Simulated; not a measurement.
PtSe2 (CdCl2 type) at its r2SCAN+rVV10 geometry, run at 2 levels of theory. Values at 0 K without nuclear motion; spin polarisation is off, and the phase may be a hypothetical one.

The DDH-PBE0 input:
```yaml
crystal:
  lattice:
    - [1.8457016943, 1.0656163701, 5.7607123488]
    - [-1.8457016943, 1.0656163701, 5.7607123488]
    - [0.0, -2.1312327401, 5.7607123488]
  atoms:
    - { symbol: Pt, position: [0.0, 0.0, 0.0] }
    - { symbol: Se, position: [0.2567812158, 0.2567812158, 0.2567812158] }
    - { symbol: Se, position: [0.7432187842, 0.7432187842, 0.7432187842] }
  host: atoms
kpoints:
  mp_grid: { grid: [6, 6, 6] }
  band_path:
    path:
      - [0.0, 0.0, 0.0]
      - [0.5, 0.5, 0.5]
      - [0.8105216083, 0.1894783917, 0.5]
      - [0.5, -0.1894783917, 0.1894783917]
      - [0.5, 0.0, 0.0]
      - [0.3447391958, -0.3447391958, 0.0]
      - [0.6552608042, 0.0, 0.3447391958]
      - [0.5, 0.0, 0.5]
      - [-0.046875, 0.005208, 0.041667]
      - [0.229167, 0.229167, 0.486979]
      - [0.25, 0.25, -0.5]
    npoints: 1
hamiltonian:
  xc:
    exchange: pbe
    correlation: pbe
    exx: { coeff: inverse_dielectric }
scf:
  occupations: { method: fixed }
  n_extra_bands: 4
output:
  forces: true
  stress: true
  eigenvalues: true
```

Main results, then, where recorded, the levels near the gap in eV from the Fermi energy (columns number the bands from 0), one row a point of the path (Γ, T, H₂, H₀, L, S₀, S₂, F, (-0.047, 0.005, 0.042), (0.229, 0.229, 0.487), (1/4, 1/4, -1/2)):
```
Crystal: 3 atoms, lattice volume = 67.981 Å³
Symmetry: 12 space group operations
Space group: R-3m (ITA 166)
```
```
ε∞ on k-mesh 4×4×4 of a primitive cell: xx 19.1430, yy 19.1430, zz 11.0268; 3/Tr ε∞, of that cell with its empty space = 0.06083598852486598
Basis set: ecut = 420 eV, 1321 PW (Γ), FFT grids on a1−a3, a2−a3, a3
Bands: 29, of which v1, the nominal top of the filled ones, is band 25 counted from 1 (24 counted from 0)
k-points: 32 of 216
hybrid outer 1: dexx = +4.591e-4 eV, tail = 8.98e-7 eV
hybrid outer 2: dexx = +2.340e-9 eV, tail = 5.67e-10 eV, Δε = 1.02e-4 eV, ΔF = 5.72e-4 eV/Å
Free energy (F): -23462.850063 eV
Fermi energy:    10.804857 eV
--- Forces (eV/Å), atoms counted from 1 ---
  atom   1  Pt      0.00000      0.00000      0.00000
  atom   2  Se      0.00000      0.00000    -0.02184
  atom   3  Se      0.00000      0.00000      0.02184
--- Stress (GPa, compression-positive) ---
        3.006541       0.000000       0.000000
        0.000000       3.006541       0.000000
        0.000000       0.000000       1.935281
  P = ⅓ Tr σ = 2.6495 GPa (26.495 kbar)
```
```tsv
band_22	band_23	band_24	band_25	band_26	band_27
-0.568	-0.568	0.000	2.543	2.543	4.663
-1.776	-0.760	-0.760	2.739	2.739	5.422
-2.991	-1.879	-1.592	1.252	1.675	5.860
-2.991	-1.879	-1.592	1.252	1.675	5.860
-2.760	-2.562	-2.416	1.641	2.099	5.393
-3.053	-1.792	-1.695	1.214	1.657	5.798
-3.053	-1.792	-1.695	1.214	1.657	5.798
-2.841	-2.668	-1.850	2.668	2.709	3.652
-0.783	-0.562	0.018	2.111	2.403	5.060
-1.531	-1.097	-0.468	0.601	2.223	5.603
-1.468	-1.073	-0.463	0.613	2.254	5.638
```

With DDH-PBE0 the valence top lies at k = (-0.047, 0.005, 0.042) and the conduction bottom at k = (0.229, 0.229, 0.487), 0.58 eV higher; the smallest vertical gap, at k = (0.229, 0.229, 0.487), is 1.07 eV.

Problem. Another run on the same cell gave
```
Basis set: ecut = 420 eV, 1321 PW (Γ), FFT grids on a1−a3, a2−a3, a3
Bands: 29, of which v1, the nominal top of the filled ones, is band 25 counted from 1 (24 counted from 0)
k-points: 32 of 216
hybrid outer 1: dexx = +2.940e-2 eV, tail = 2.26e-4 eV
hybrid outer 2: dexx = +2.886e-6 eV, tail = 1.24e-7 eV, Δε = 1.99e-3 eV, ΔF = 6.72e-3 eV/Å
hybrid outer 3: dexx = +4.987e-9 eV, tail = 3.35e-9 eV, Δε = 1.32e-4 eV, ΔF = 3.60e-4 eV/Å
Free energy (F): -23464.634969 eV
Fermi energy:    10.305765 eV
--- Forces (eV/Å), atoms counted from 1 ---
  atom   1  Pt      0.00000      0.00000      0.00000
  atom   2  Se      0.00000      0.00000      0.32370
  atom   3  Se      0.00000      0.00000    -0.32370
--- Stress (GPa, compression-positive) ---
       -0.534859       0.000000       0.000000
        0.000000      -0.534859       0.000000
        0.000000       0.000000      -0.160643
  P = ⅓ Tr σ = -0.4101 GPa (-4.101 kbar)
```
```tsv
band_22	band_23	band_24	band_25	band_26	band_27
-0.653	-0.653	0.000	3.441	3.441	5.822
-2.210	-0.865	-0.865	3.662	3.662	6.452
-3.399	-2.380	-2.009	2.135	2.598	7.075
-3.399	-2.380	-2.009	2.135	2.598	7.075
-3.339	-2.857	-2.696	2.569	3.020	6.538
-3.445	-2.299	-2.136	2.092	2.580	6.980
-3.445	-2.299	-2.136	2.092	2.580	6.980
-3.479	-2.968	-2.077	3.648	3.730	4.681
-0.921	-0.665	0.005	2.977	3.296	6.235
-1.842	-1.346	-0.656	1.393	3.151	6.770
-1.760	-1.317	-0.652	1.401	3.184	6.808
```
Which level of theory gave it?

Solution. It is PBE0, judged by the exchange loop and the size of the gap (a near hybrid could fit too), on 6×6×6; the blocks that differ from the first input, but for the band path:
```yaml
hamiltonian:
  xc: pbe0
```
(crystal.host left out)
PBE0 gives an indirect gap of 1.39 eV, from k = (-0.047, 0.005, 0.042) to k = (0.229, 0.229, 0.487); the least direct gap is 2.05 eV at k = (0.229, 0.229, 0.487). The mean pressure at these positions is -0.4 GPa, compression counted positive. The stress of a hybrid is loosely converged here.

Totals of different functionals can't be compared.

No spin-orbit coupling is included; it can move band edges with weight on the heavy atoms by tenths of an eV.

Timing: 6 timed runs behind this (inputs of 3 atoms) took 5.7 s to 7.1 min of wall time each (median 2.4 min), on 2 threads of Arm Neoverse V1. Of these: PBE band structure, 5.7 s; r2SCAN+rVV10 relaxation, 76 s; PBE0 single point, 5.1 min. Launch command: `dft run input.yaml --threads 2 --pin off --max-ram 2211MiB --backend cpu --events-out ev --progress --plain --runs-dir out`. Each time covers all that its run computed. The machines were shared, and the program was a development build.
